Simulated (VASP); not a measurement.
In TaC (rock salt type) the Ta atom of the primitive cell, with all its periodic images, is moved by 0.06 Å along [111].

```yaml
crystal:
  lattice:
    - [0.00000, 2.24000, 2.24000]
    - [2.24000, 0.00000, 2.24000]
    - [2.24000, 2.24000, 0.00000]
  atoms:
    - { symbol: Ta, position: [0.00773, 0.00773, 0.00773] }
    - { symbol: C, position: [0.50000, 0.50000, 0.50000] }
```
Lattice in Å, positions in fractions of it.

All numbers below come from VASP 6.6.1, HSE06, plane waves, standard recommended PAW potentials.

Cutoff 520 eV; orbitals from an earlier step on the same cell; potentials Ta_pv C; PREC = Accurate; HFSCREEN = 0.208; HFRCUT = -1; PRECFOCK = Normal; k-mesh 4×4×4 Γ-centred; Fermi–Dirac smearing of 0.1 eV; no spin polarisation; no spin–orbit coupling.

Problem. What force results?

Solution. The force on it along the displacement is -0.5381 eV/Å, a force constant of 8.97 eV/Å². The cell stands under a pressure of -5.8 GPa, which shifts the constant from its value at the relaxed volume.

| atom | Fx (eV/Å) | Fy (eV/Å) | Fz (eV/Å) |
| --- | --- | --- | --- |
| Ta1 | -0.3107 | -0.3107 | -0.3107 |
| C2 | 0.3107 | 0.3107 | 0.3107 |

The k-mesh is coarse, so these values belong to this mesh and can lie far from the converged ones. Potentials made with PBE were used with another functional.

Cost: the VASP run behind this (2 atoms in its input) took 4.5 min of wall time on one MPI rank (processor not recorded). Command: `vasp_std`. The host was shared, so the time is rough.
